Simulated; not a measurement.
**Is this ScB2 structure stable?**

The cell was relaxed from a distorted copy of a database structure.

The calculation used DFT PBE, scalar-relativistic, plane waves, PAW. The final run on the 3-atom cell used 420 eV, a Γ-centred 18×18×14 mesh, 0.10 eV smearing and no spin polarisation.

```
Sc B
1.0
     3.14237    0.00000    0.00000
    -1.57119    2.72137    0.00000
     0.00000    0.00000    3.52387
Sc B
1 2
Direct
  0.00000 0.00000 0.00000
  0.33333 0.66667 0.50000
  0.66667 0.33333 0.50000
```

Energies over the elements count from the elements' standard structures at the same level, with no fitted energy shifts.

Task: These tests were run: energy against the elements; random kick, then relaxation without symmetry; phonons on a 3×3×2 q mesh. What do they show?

Result:

```tsv
test	result
energy against the elements	−0.84 eV/atom
random kick, then relaxation without symmetry	returns
phonons on a 3×3×2 q mesh	no imaginary mode on the mesh
```

It fails none of these tests. Competing phases weren't compared here.

The kick test ran on a coarse mesh. The run for the phonons used an 18×18×14 k mesh and Fermi–Dirac smearing of 0.15 eV.

Wall-clock times, where recorded: PBE single point (2 runs, 3 to 6 atoms), 4.8 to 6.5 s each; PBE cell relaxation (2 runs, 3 to 6 atoms), 46 to 49 s each; PBE phonon run, 15 min. They ran on one thread of Intel Xeon at 2.7 GHz. This isn't a like-for-like benchmark. The hosts were shared, and the program was a development build.
